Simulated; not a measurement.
## BaCeO₃ in the perovskite structure

Method: PBE, scalar-relativistic; no spin polarisation; PAW, 420 eV, Γ-centred 6×6×6 mesh, 0.05 eV Gaussian smearing; PAW files: the program's generated set soft_2.

```
CELL_PARAMETERS angstrom
4.46882 0.00000 0.00000
0.00000 4.46882 0.00000
0.00000 0.00000 4.46882
ATOMIC_POSITIONS crystal
Ba 0.00000 0.00000 0.00000
Ce 0.50000 0.50000 0.50000
O 0.00000 0.50000 0.50000
O 0.50000 0.50000 0.00000
O 0.50000 0.00000 0.50000
```

The compound is reported in the structure type of the start. The ideal cubic cell shuts out tilts of the octahedra, which such structures often take.

Cell and atoms are those of this level's equilibrium.

Elastic constants come from the stress of slightly strained cells with relaxed atoms, in GPa, Voigt order xx, yy, zz, yz, xz, xy in the Cartesian frame of the vectors above.

Q: Give the elastic tensor.

A: 
```
197  68  68   0   0   0
 68 197  68   0   0   0
 68  68 197   0   0   0
  0   0   0  44   0   0
  0   0   0   0  44   0
  0   0   0   0   0  44
```

Q: Is the crystal mechanically stable, and what are its polycrystalline moduli?

A: Stable against homogeneous strain: the smallest eigenvalue of the tensor is 44 GPa. Hill averages: K = 111 GPa, G = 51 GPa, E = 134 GPa, ν = 0.30.

For a cubic crystal three numbers say it all: C11 = 197.1, C12 = 67.7, C44 = 44.1 GPa. K = (C11 + 2C12)/3 = 110.8 GPa. The two shear moduli are C44 and C′ = (C11 − C12)/2 = 64.7 GPa, so Zener's ratio C44/C′ is 0.68: the crystal is stiffest along ⟨100⟩ and softest along ⟨111⟩. The Cauchy pressure C12 − C44 is 24 GPa; pair forces would make it zero if every atom sat on a centre of inversion, as here.

The equation of state, an independent route, gives B0 = 111 GPa, against 111 GPa here.

It ran for 18 s on 4 threads of AMD EPYC (Zen 3) (shared host), peak memory 0.54 GiB.

Scalar-relativistic only: spin–orbit splittings of the heavy atoms' levels are missing.
